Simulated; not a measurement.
Computed with an electronic-structure code, DFT PBE, scalar-relativistic, plane waves, PAW. All cells share a 420 eV cutoff and Γ-centred k meshes spaced at most about 0.3 Å⁻¹ (about 0.25 or finer for metals, 2π included). No spin polarisation.

All energies are static (0 K, no zero-point motion).

Question: Order these relaxed structures of In2GeO3 by energy, lowest first, with the energy over the lowest of them.
A. Space group C2/m (No. 12), monoclinic, a = 5.374 Å, b = 9.314 Å, c = 7.609 Å, β = 103.7°. Around In on a site of symmetry 2/m lie 6 O at 2.21 Å; In on a second site of symmetry 2/m has 2 O at 2.69 Å and 6 In at 3.08–3.12 Å; Ge is surrounded by 6 O at 1.99 Å; O on a site of symmetry 1 has 2 Ge at 1.99 Å, 1 In at 2.21 Å, 1 O at 2.50 Å and 1 In at 2.68 Å; 2 more sites not described.
B. Space group Cmcm (No. 63), orthorhombic, a = 14.398 Å, b = 5.154 Å, c = 5.455 Å. In has 3 O at 2.45–2.47 Å; Ge has 1 O at 1.74 Å and 4 O at 1.94 Å; O on a site of symmetry m2m is surrounded by 1 Ge at 1.74 Å and 2 In at 2.47 Å; O on a site of symmetry 2 is surrounded by 2 Ge at 1.94 Å, 2 In at 2.45 Å and 1 O at 2.45 Å.
C. Space group P6/mmm (No. 191), hexagonal, a = 5.951 Å, c = 2.935 Å. Around In lie 6 O at 2.26 Å; Ge is surrounded by 2 Ge at 2.93 Å and 12 O at 3.32 Å; O is surrounded by 4 In at 2.26 Å, 6 O at 2.93–2.98 Å and 4 Ge at 3.32 Å.
D. Space group P-3m1 (No. 164), trigonal, a = 3.484 Å, c = 8.287 Å. Around In lie 6 O at 2.38–2.47 Å; Ge has 6 O at 2.48 Å; O on a site of symmetry 3m has 3 In at 2.38 Å and 3 Ge at 2.48 Å; O on a site of symmetry -3m is surrounded by 6 In at 2.47 Å.

Answer: A (0 meV/atom), B (22 meV/atom), D (384 meV/atom), C (442 meV/atom). Counting O atoms around Ge and In (those within 1.25 times the shortest such distance or 1.15 times the sum of covalent radii, 1.27 where that leaves under three; a plus sign parts nearer from farther groups; the shortest distance is added where it exceeds 1.18 times the sum of covalent radii; a slash parts the counts of unlike sites): A has In 2 from 2.7 Å/6, Ge 6; B has In 3, Ge 1+4; D has In 6, Ge 6 from 2.5 Å; C has In 6, Ge 12 from 3.3 Å. All come from invented guesses. The lowest form computed isn't among them: it has space group Cmc2_1 (No. 36), 18.4 Å³/atom and lies 35 meV/atom below the best shown.

For metals, differences of a few meV/atom aren't resolved. Weakly bound directions are ill-defined at this level, which has no dispersion term (Cmcm), and this can change margins and order among such cells. Cells relaxed within their symmetry can be saddle points. Some structure types and database cells were kept out of the candidates from the start, so a known form may be missing.
